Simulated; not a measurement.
The elements of this relaxed trial crystal are hidden behind letters.

```
lattice vectors (Å)
   3.5341    0.0000    0.0000
   0.0000    3.5341    0.0000
   0.0000    0.0000   10.2730
fractional positions
X 0.0000 0.0000 0.5000
Z 0.0000 0.0000 0.0000
Z 0.5000 0.5000 0.2302
Z 0.5000 0.5000 0.7698
Q 0.5000 0.0000 0.3436
Q 0.0000 0.5000 0.6564
Q 0.5000 0.0000 0.8851
Q 0.0000 0.5000 0.1149
```

Level of theory: DFT PBE, scalar-relativistic, plane waves, PAW. The final run on the 8-atom cell used 420 eV, a Γ-centred 10×10×4 mesh, 0.02 eV smearing and no spin polarisation.

- Space group: P-4m2 (No. 115)
- Conventional cell: a = 3.534 Å, c = 10.273 Å
- Volume per atom: 16.04 Å³
- Density: 5.20 g/cm³
- Energy over the elements: +0.026 eV/atom
- Gap on the 10×10×4 mesh of the 8-atom cell: 0.49 eV

Energies are uncorrected and count from the elements' standard states at the same level.

Q: X is a p-block element of period 4, Z is a p-block element of period 2 and Q is a p-block element of period 4. Which elements are they?

A: X = Ga, Z = B, Q = As, so the formula is GaB3As4. Density times volume gives a mean mass of 5.20 × 16.04/1.6605 = 50.2 u per atom, and this set has 50.2 u. Around Ga lie 4 As at 2.39 Å; B on a site of symmetry -4m2 is surrounded by 4 As at 2.13 Å; As on its first site has 2 B at 2.12 Å and 2 Ga at 2.39 Å; 2 more sites not described. Other sets within the hints have nearly the same mass, so mass alone doesn't settle it; this one was computed.

Kohn–Sham gaps at this level usually fall short of measured ones. A later test with randomly moved atoms came back to the same energy, though modes that don't fit the test's cell weren't probed.

Wall times with 8 atoms in the input, where recorded: PBE single point, 3.3 s; PBE cell relaxation (2 runs), 21 to 37 s each. They ran on one thread of AMD EPYC 9R45 (Zen 5). Launch command: `dft run input.yaml --threads 1 --pin off --max-ram 2560MiB --backend cpu --events-out ev --progress --plain --runs-dir out`. This isn't a like-for-like benchmark. The hosts were shared with other jobs. The program was a development build.
